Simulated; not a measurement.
Relaxing scandium (omega (AlB2-type))

Theory: DFT, LDA (PW92), plane waves (420 eV) with PAW, scalar-relativistic. The PAW files were generated under PBE, with cores re-solved for the functional.

k-point mesh 7×7×10, Fermi-Dirac smearing 0.1 eV, no spin polarisation. Cell and atoms relax.

Starting structure:

```yaml
crystal:
  lattice:
    - [5.2083761254, 0.0, 0.0]
    - [-2.6041880627, 4.5105860371, 0.0]
    - [0.0, 0.0, 3.1927345649]
  atoms:
    - { symbol: Sc, position: [0.0, 0.0, 0.0] }
    - { symbol: Sc, position: [0.3333333333, 0.6666666667, 0.5] }
    - { symbol: Sc, position: [0.6666666667, 0.3333333333, 0.5] }
hamiltonian:
  xc: lda
  pseudopotentials:
    kind: paw
    paw:
      Sc: "pseudopotentials/Sc.paw"
basis:
  ecutwfc: 420
  fft_grid_basis: typed
kpoints:
  mp_grid: { grid: [7, 7, 10], shift: [0, 0, 0] }
magnetization:
  spin_polarized: false
scf:
  occupations: { method: fermi_dirac, width: 0.1 }
relax:
  max_steps: 60
  f_tol: 0.01
  cell: {}
output:
  write_density: true
  write_potential: true
  elf: true
  volumetric_format: npy
```

**Question.** What cell does the relaxation end in?

**Answer.** P6/mmm with a = 4.971 Å, c = 3.135 Å (c/a = 0.631); 22.36 Å³ per atom against 25.00 at the start (-10.6 %).

**Question.** How much energy does the relaxation gain?

**Answer.** 52.3 meV per atom.

Path of the relaxation (the plane waves are chosen anew near the end, which can shift the energy a little):

```tsv
step	E − E(final) (meV/atom)	V (Å³/atom)	P (GPa)	max force (eV/Å)
0	52.31	25.002	-5.50	0.000
1	2.35	21.864	1.36	0.000
2	-0.06	22.409	-0.14	0.000
3	-0.12	22.359	-0.01	0.000
4	0.00	22.359	-0.01	0.000
```

Timing: the run behind this (3 atoms in its input) needed 9.1 s on 2 threads (processor not recorded). The program was a development build.
